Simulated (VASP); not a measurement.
# SnS2 (R-3m) in VASP: notebook, part 2 of 2

VASP 6.6.1. The steps go on from the part before.

**3. Single point, HSE06**

POSCAR

```
SnS2
1.0
    1.8307252305      1.0569697046      6.0176040142
   -1.8307252305      1.0569697046      6.0176040142
    0.0000000000     -2.1139394093      6.0176040142
Sn S
1 2
Direct
    0.0000000000      0.0000000000      0.0000000000
    0.2523399205      0.2523399205      0.2523399205
    0.7476600795      0.7476600795      0.7476600795
```

INCAR.step1

```
  ALGO = Normal
  EDIFF = 1E-5
  ENCUT = 520
  GGA = PE
  ISIF = 2
  ISMEAR = 0
  LASPH = True
  LCHARG = False
  LREAL = False
  LWAVE = True
  NBANDS = 20
  NELM = 100
  PREC = Accurate
  SIGMA = 0.01
```

INCAR.step2

```
  ALGO = Normal
  EDIFF = 1E-6
  ENCUT = 520
  GGA = PE
  HFSCREEN = 0.2079
  ISIF = 2
  ISMEAR = 0
  ISTART = 1
  LASPH = True
  LCHARG = False
  LHFCALC = True
  LREAL = False
  LWAVE = False
  NBANDS = 20
  NELM = 100
  PREC = Accurate
  PRECFOCK = Normal
  SIGMA = 0.01
```

KPOINTS

```
k-points
0
Gamma
  4 4 4
```

Potentials or basis: VASP PAW PBE potentials, release 64 (Sn_d, S).

On the command line:

```bash
cat potpaw_PBE.64/Sn_d/POTCAR potpaw_PBE.64/S/POTCAR > POTCAR
cp INCAR.step1 INCAR
mpirun -np 1 vasp_std > vasp.out
cp INCAR.step2 INCAR
mpirun -np 1 vasp_std > vasp.out
```

OUTCAR:

```text
EDIFF = 1E-6
   ENCUT = 520
   GGA = PE
   HFSCREEN = 0.2079
   ISIF = 2
   ISMEAR = 0
   ISTART = 1
   LASPH = True
   LHFCALC = True
   LREAL = False
   NELM = 100
   PREC = Accurate
   PRECFOCK = Normal

 ion  position               nearest neighbor table
   1  0.000  0.000  0.000-   3 2.57   3 2.57   2 2.57   2 2.57   3 2.57   2 2.57
   2  0.252  0.252  0.252-   1 2.57   1 2.57   1 2.57
   3  0.748  0.748  0.748-   1 2.57   1 2.57   1 2.57

  LATTYP: Found a trigonal (rhomboedric) cell.
 ALAT       =     6.3781108408
 COS(alpha) =     0.8352246644

  Lattice vectors:

 A1 = (   1.8307252305,   1.0569697046,   6.0176040142)
 A2 = (  -1.8307252305,   1.0569697046,   6.0176040142)
 A3 = (   0.0000000000,  -2.1139394093,   6.0176040142)

Analysis of symmetry for initial positions (statically):
[... 165 lines left out ...]
  ext. energy  EPLUGINS =         0.00000000
  ---------------------------------------------------
  free energy    TOTEN  =       -16.13208362 eV

  energy without entropy =      -16.13208362  energy(sigma->0) =      -16.13208362

 E-fermi :   3.7336     XC(G=0):  -7.8400

 val. band max:        3.6126643226   @ k =   0.5000   0.5000   0.2500
 cond. band min:       5.7042625903   @ k =   0.5000   0.5000   0.0000
 fundamental gap:      2.0915982677
 Fermi energy:         3.7335734582

 k-point     1 :       0.0000    0.0000    0.0000
  band No.  band energies     occupation
      1     -19.1460      2.00000
      2     -19.1460      2.00000
      3     -19.0881      2.00000
      4     -19.0602      2.00000
      5     -19.0602      2.00000
      6     -11.3406      2.00000
[... 288 lines left out ...]
     19      14.2956      0.00000
     20      14.2961      0.00000

------------------------ aborting loop because EDIFF is reached ----------------------------------------

  FORCE on cell =-STRESS in cart. coord.  units (eV):
  Direction    XX          YY          ZZ          XY          YZ          ZX
  --------------------------------------------------------------------------------------
  -------------------------------------------------------------------------------------
  Total        0.0937765      0.0937765     -0.1991757     -0.0000000      0.0000000      0.0000000
  in kB        2.1505229      2.1505229     -4.5675828     -0.0000000      0.0000000      0.0000000
  external PRESSURE =      -0.0888456 kB  Pullay stress =       0.0000000 kB

 VOLUME and BASIS-vectors are now :
 -----------------------------------------------------------------------------
  energy-cutoff  :      520.00
  volume of cell :       69.87
      direct lattice vectors                 reciprocal lattice vectors
     1.830725230  1.056969705  6.017604014     0.273115808  0.157683485  0.055393032
    -1.830725230  1.056969705  6.017604014    -0.273115808  0.157683485  0.055393032
     0.000000000 -2.113939409  6.017604014     0.000000000 -0.315366970  0.055393032

 POSITION                                       TOTAL-FORCE (eV/Angst)
 -----------------------------------------------------------------------------------
      0.00000      0.00000      0.00000         0.000000      0.000000      0.000000
      0.00000     -0.00000      4.55545         0.000000     -0.000000      0.298151
      0.00000     -0.00000     13.49737         0.000000      0.000000     -0.298151
 -----------------------------------------------------------------------------------
    total drift:                               -0.000001      0.000001     -0.000003

  FREE ENERGIE OF THE ION-ELECTRON SYSTEM (eV)
  ---------------------------------------------------
  free  energy   TOTEN  =       -16.1320836196 eV

  energy  without entropy=      -16.1320836196  energy(sigma->0) =      -16.13208362
```

OUTCAR.step1:

```text
EDIFF = 1E-5
   ENCUT = 520
   GGA = PE
   ISIF = 2
[... 513 lines left out ...]
      0.00000      0.00000      0.00000         0.000000     -0.000000      0.000000
      0.00000     -0.00000      4.55545         0.000000      0.000000     -0.169179
      0.00000     -0.00000     13.49737         0.000000     -0.000000      0.169179
 -----------------------------------------------------------------------------------
    total drift:                                0.000000      0.000000     -0.000000

  FREE ENERGIE OF THE ION-ELECTRON SYSTEM (eV)
  ---------------------------------------------------
  free  energy   TOTEN  =       -13.0946054694 eV

  energy  without entropy=      -13.0946054694  energy(sigma->0) =      -13.09460547
```

OSZICAR.step1:

```text
N       E                     dE             d eps       ncg     rms          rms(c)
DAV:   1     0.210381274103E+03    0.21038E+03   -0.12324E+04   536   0.153E+03
DAV:   2     0.114787862723E+02   -0.19890E+03   -0.19046E+03   544   0.393E+02
DAV:   3    -0.127040042624E+02   -0.24183E+02   -0.23650E+02   624   0.121E+02
DAV:   4    -0.136038127670E+02   -0.89981E+00   -0.89802E+00   636   0.242E+01
DAV:   5    -0.136295881688E+02   -0.25775E-01   -0.25772E-01   764   0.409E+00    0.862E+00
DAV:   6    -0.131225111873E+02    0.50708E+00   -0.98676E-01   772   0.107E+01    0.622E+00
DAV:   7    -0.130947075666E+02    0.27804E-01   -0.30232E-01   680   0.346E+00    0.211E+00
DAV:   8    -0.130940820500E+02    0.62552E-03   -0.28609E-02   716   0.167E+00    0.652E-01
DAV:   9    -0.130945515398E+02   -0.46949E-03   -0.28542E-03   628   0.403E-01    0.167E-01
DAV:  10    -0.130945460360E+02    0.55037E-05   -0.35677E-04   696   0.134E-01    0.733E-02
DAV:  11    -0.130946049645E+02   -0.58928E-04   -0.80282E-05   592   0.541E-02    0.226E-02
DAV:  12    -0.130946054694E+02   -0.50485E-06   -0.32229E-06   408   0.130E-02
   1 F= -.13094605E+02 E0= -.13094605E+02  d E =-.209644E-16
```

It took 61 min on 1 thread of Intel Xeon Platinum 8488C (Sapphire Rapids), shared host; peak memory 0.43 GiB.

Results:

| Item | Value |
| --- | --- |
| Free energy | -16.1321 eV |
| Pressure | 0.0 GPa |
| Largest force | 0.298 eV/Å |
| Band gap on the k mesh | 2.09 eV, indirect (least direct gap 2.18 eV) |

Forces on the atoms (eV/Å):
```
Sn   0.000  0.000  0.000
S    0.000  0.000  0.298
S    0.000  0.000 -0.298
```

Stress tensor (GPa, compression positive):
```
 0.22  0.00  0.00
 0.00  0.22  0.00
 0.00  0.00 -0.46
```

Levels at points of the mesh, in eV from the valence-band top:
| k point | band 10 | band 11 | band 12 | band 13 | band 14 | band 15 | band 16 | band 17 |
| --- | --- | --- | --- | --- | --- | --- | --- | --- |
| (0.00, 0.00, 0.00) | -0.54 | -0.21 | -0.21 | -0.01 | 3.02 | 4.68 | 6.45 | 6.45 |
| (0.50, 0.00, 0.00) | -2.48 | -2.47 | -1.18 | -0.46 | 2.81 | 5.81 | 8.19 | 8.19 |
| (0.50, 0.50, 0.00) | -2.60 | -2.08 | -0.17 | -0.09 | 2.09 | 5.52 | 6.75 | 7.53 |
| (0.50, 0.50, 0.50) | -0.66 | -0.66 | -0.10 | -0.10 | 4.14 | 4.86 | 6.58 | 6.58 |

Caveat: the k mesh is coarse (spacing up to 0.50 Å⁻¹), so the values aren't converged, least of all with exact exchange; the PAW data sets were made with another functional, which shifts forces and pressure a little; spin-orbit coupling is left out, which moves the levels of the heavy elements. A k mesh can miss the band edges.

**4. Single point, PBE-based screened hybrid**

POSCAR is that of step 3.

INCAR.step1

```
PREC = Accurate ; ENCUT = 520
EDIFF = 1E-5 ; ISMEAR = 0
SIGMA = 0.01 ; LREAL = F
LASPH = T ; NELM = 100
ALGO = Normal ; ISIF = 2
LWAVE = T ; LCHARG = F
GGA = PE ; NBANDS = 20
```

INCAR.step2

```
PREC = Accurate ; ENCUT = 520
EDIFF = 1E-7 ; ISMEAR = 0
SIGMA = 0.01 ; LREAL = F
LASPH = T ; NELM = 100
ALGO = Normal ; ISIF = 2
LWAVE = F ; LCHARG = F
GGA = PE ; LHFCALC = T
AEXX = 0.2 ; HFSCREEN = 0.2078
PRECFOCK = Normal ; ISTART = 1
NBANDS = 20
```

KPOINTS

```
Automatic mesh
0
Gamma
  4 4 4
```

On the command line:

```bash
cat potpaw_PBE.64/Sn_d/POTCAR potpaw_PBE.64/S/POTCAR > POTCAR
cp INCAR.step1 INCAR
mpirun -np 1 vasp_std > vasp.out
cp INCAR.step2 INCAR
mpirun -np 1 vasp_std > vasp.out
```

Wall time 61 min (1 thread of Intel Xeon Platinum 8488C (Sapphire Rapids), shared host); peak memory 0.43 GiB.

The run converged. Its results:

```yaml
Free_energy: -15.5125 eV
Pressure: 0.6 GPa
Largest_force: 0.207 eV/Å
Band_gap_on_the_k_mesh: 1.91 eV, indirect (least direct gap 2.00 eV)
```

Forces on the atoms (eV/Å):
```
Sn   0.000  0.000  0.000
S    0.000  0.000  0.207
S    0.000  0.000 -0.207
```

Stress tensor (GPa, compression positive):
```
0.86 0.00 0.00
0.00 0.86 0.00
0.00 0.00 0.18
```

Levels at points of the mesh, in eV from the valence-band top:
```csv
k point,band 10,band 11,band 12,band 13,band 14,band 15,band 16,band 17
"(0.00, 0.00, 0.00)",-0.53,-0.21,-0.21,0.00,2.82,4.48,6.23,6.23
"(0.50, 0.00, 0.00)",-2.44,-2.43,-1.16,-0.46,2.62,5.60,7.95,7.98
"(0.50, 0.50, 0.00)",-2.56,-2.04,-0.17,-0.08,1.91,5.31,6.56,7.29
"(0.50, 0.50, 0.50)",-0.65,-0.65,-0.10,-0.10,3.93,4.66,6.35,6.35
```

Caveat: the k mesh is coarse (spacing up to 0.50 Å⁻¹), so the values aren't converged; the PAW data sets were made with another functional, which shifts forces and pressure a little; spin-orbit coupling is left out, which moves the levels of the heavy elements.

**5. Overview**

| level | k mesh | exchange at q = 0 | grid for exact exchange (PRECFOCK) | screening parameter | share of exact exchange | mesh quality | gap on the mesh (eV) | pressure (GPa) | largest force (eV/Å) |
| --- | --- | --- | --- | --- | --- | --- | --- | --- | --- |
| PBE | 6 × 6 × 6 | - | - | - | - | not flagged | 1.11 | 3.0 | 0.20 |
| HSE06 | 4 × 4 × 4 | truncated | Normal | 0.2079 1/A | - | coarse | 2.09 | 0.0 | 0.30 |
| PBE-based screened hybrid | 4 × 4 × 4 | truncated | Normal | 0.2078 | 0.2 | coarse | 1.91 | 0.6 | 0.21 |

Alike in all rows: task single point; potentials or basis VASP PAW PBE potentials, release 64 (Sn_d, S); no spin polarisation; cell as given; cutoff (eV) 520; smearing gaussian 0.01 eV.

Caveats: some runs use coarse meshes; spin-orbit coupling is left out, which moves the levels of the heavy elements; the PAW data sets were made with another functional, which shifts forces and pressure a little (some runs).

Absolute energies hang on the potentials; compare differences alone.
